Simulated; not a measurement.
Si₂Ge: from a guess to a relaxed structure

The calculation used DFT PBE, scalar-relativistic, plane waves, PAW. Cutoff 420 eV, Gaussian smearing, Γ-centred meshes. Cell and atoms relax first on a coarse mesh, the cell is then made exact in the group found at 0.06 to 0.08 Å, and last on a converged mesh; the steps can't lower the symmetry of their start. No spin polarisation.

The guess for Si₂Ge was proposed by analogy with related compounds (P-3m1, No. 164). Its size is a guess.

```cif
data_structure
_symmetry_space_group_name_H-M 'P 1'
_symmetry_Int_Tables_number 1
_cell_length_a 3.8900
_cell_length_b 3.8900
_cell_length_c 9.5300
_cell_angle_alpha 90.000
_cell_angle_beta 90.000
_cell_angle_gamma 120.000
_cell_volume 124.89
loop_
_atom_site_label
_atom_site_type_symbol
_atom_site_fract_x
_atom_site_fract_y
_atom_site_fract_z
_atom_site_occupancy
Si1 Si 0.00000 0.00000 0.87500 1
Si2 Si 0.33333 0.66667 0.79170 1
Si3 Si 0.00000 0.00000 0.12500 1
Si4 Si 0.66667 0.33333 0.20830 1
Ge1 Ge 0.33333 0.66667 0.54170 1
Ge2 Ge 0.66667 0.33333 0.45830 1
```

The zero of energy is the elements' standard structures at the same level; no fitted shifts are applied.

Question: What does it relax into?

Answer: The symmetry stays P-3m1 (No. 164). The volume per atom grows by 3.1 %, from 20.8 to 21.5 Å³. The shortest distance goes from 2.38 Å (Si–Ge, Ge–Ge and Si–Si) to 2.37 Å (Si–Si). Conventional cell: a = 3.929 Å, c = 9.630 Å. Si on its first site is surrounded by 4 Si at 2.37–2.39 Å; Si on its second site is surrounded by 3 Si at 2.39 Å and 1 Ge at 2.42 Å; around Ge lie 1 Si at 2.42 Å and 3 Ge at 2.44 Å.

```yaml
crystal:
  lattice:
    - [3.92939, 0.00000, 0.00000]
    - [-1.96470, 3.40295, 0.00000]
    - [0.00000, 0.00000, 9.63013]
  atoms:
    - { symbol: Si, position: [0.00000, 0.00000, 0.87676] }
    - { symbol: Si, position: [0.33333, 0.66667, 0.79750] }
    - { symbol: Si, position: [0.00000, 0.00000, 0.12324] }
    - { symbol: Si, position: [0.66667, 0.33333, 0.20250] }
    - { symbol: Ge, position: [0.33333, 0.66667, 0.54611] }
    - { symbol: Ge, position: [0.66667, 0.33333, 0.45389] }
```

Question: Give its energy and gap.

Answer:

| Quantity | Value |
| --- | --- |
| Energy over the elements | +0.017 eV/atom |
| Gap on the 12×12×4 mesh of the 6-atom cell | 0.43 eV |

The formation energy is too near zero to say whether this cell lies below the elements.

The last run used Gaussian smearing of 0.02 eV. Kohn–Sham gaps at this level usually fall short of measured ones. A structure relaxed within its symmetry needn't be a true minimum.

Time and hardware: of two of the runs behind this (PBE cell relaxation; inputs of 6 atoms), the shorter took 5.6 s of wall time and the longer 26 s, on one thread of Intel Xeon 6975P-C (Granite Rapids). Launch command: `dft run input.yaml --threads 1 --pin off --max-ram 2560MiB --backend cpu --events-out ev --progress --plain --runs-dir out`. The hosts were shared with other jobs. The program was a development build.
